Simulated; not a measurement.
Computed with DFT PBE, scalar-relativistic, plane waves, PAW. Settings: cutoff 420 eV, Γ-centred meshes spaced at most about 0.3 Å⁻¹, and about 0.25 Å⁻¹ or finer for metals (2π included), Gaussian smearing. No spin polarisation in the final relaxations.

All energies are static (0 K, no zero-point motion).

Two forms of Ge2Pt3 were relaxed alike.

A.

```cif
data_structure
_symmetry_space_group_name_H-M 'P6/mmm'
_symmetry_Int_Tables_number 191
_cell_length_a 5.2568
_cell_length_b 5.2568
_cell_length_c 5.0127
_cell_angle_alpha 90.000
_cell_angle_beta 90.000
_cell_angle_gamma 120.000
_cell_volume 119.97
loop_
_atom_site_label
_atom_site_type_symbol
_atom_site_symmetry_multiplicity
_atom_site_Wyckoff_symbol
_atom_site_fract_x
_atom_site_fract_y
_atom_site_fract_z
_atom_site_occupancy
Ge1 Ge 1 a 0.00000 0.00000 0.00000 1
Ge2 Ge 1 b 0.00000 0.00000 0.50000 1
Pt1 Pt 3 g 0.50000 0.00000 0.50000 1
```

B.

```cif
data_structure
_symmetry_space_group_name_H-M 'Pm-3m'
_symmetry_Int_Tables_number 221
_cell_length_a 4.6757
_cell_length_b 4.6757
_cell_length_c 4.6757
_cell_angle_alpha 90.000
_cell_angle_beta 90.000
_cell_angle_gamma 90.000
_cell_volume 102.22
loop_
_atom_site_label
_atom_site_type_symbol
_atom_site_symmetry_multiplicity
_atom_site_Wyckoff_symbol
_atom_site_fract_x
_atom_site_fract_y
_atom_site_fract_z
_atom_site_occupancy
Ge1 Ge 1 a 0.00000 0.00000 0.00000 1
Ge2 Ge 1 b 0.50000 0.50000 0.50000 1
Pt1 Pt 3 c 0.00000 0.50000 0.50000 1
```

Question: Which is lower in energy, and by how much?

Answer: B is lower, by 58 meV/atom. A has space group P6/mmm (No. 191), 24.0 Å³/atom and no gap on its mesh; B has space group Pm-3m (No. 221), 20.4 Å³/atom and no gap. A holds Ge–Ge chains (shortest 2.51 Å); in B the shortest Ge–Ge distance is 4.05 Å. The denser one is the lower, and pressure would at first widen the difference. Even the lower one lies +0.43 eV/atom against the reference forms of the elements (uncorrected), so neither is stable at this level. In A, Ge on its first site is surrounded by 2 Ge at 2.51 Å; Ge on its second site has 2 Ge at 2.51 Å and 6 Pt at 2.63 Å; Pt is surrounded by 4 Pt at 2.63 Å and 2 Ge at 2.63 Å. In B, around Ge on its first site lie 12 Pt at 3.31 Å; Ge on its second site has 6 Pt at 2.34 Å; Pt has 2 Ge at 2.34 Å, 4 Ge at 3.31 Å and 8 Pt at 3.31 Å. Both come from invented guesses. A third cell relaxed alike, in P4mm, lies 0.80 eV/atom below the lower of the two. The part of the Crystallography Open Database at hand lists Ge2Pt3 in space group No. 62, which no cell shown has.

Spin–orbit coupling, which can matter for Pt, is left out. A magnetic state wasn't ruled out in cells without spin, among them P6/mmm. Cells relaxed within their symmetry can be saddle points.

Run times: 3 of the runs behind this (PBE cell relaxation; inputs of 5 atoms) took 85 s to 5.4 min of wall time each, on one thread of Intel Xeon at 2.5 GHz (Skylake/Cascade Lake). Launch command: `dft run input.yaml --threads 1 --pin off --max-ram 2560MiB --backend cpu --events-out ev --progress --plain --runs-dir out`. The hosts were shared, and the program was a development build.
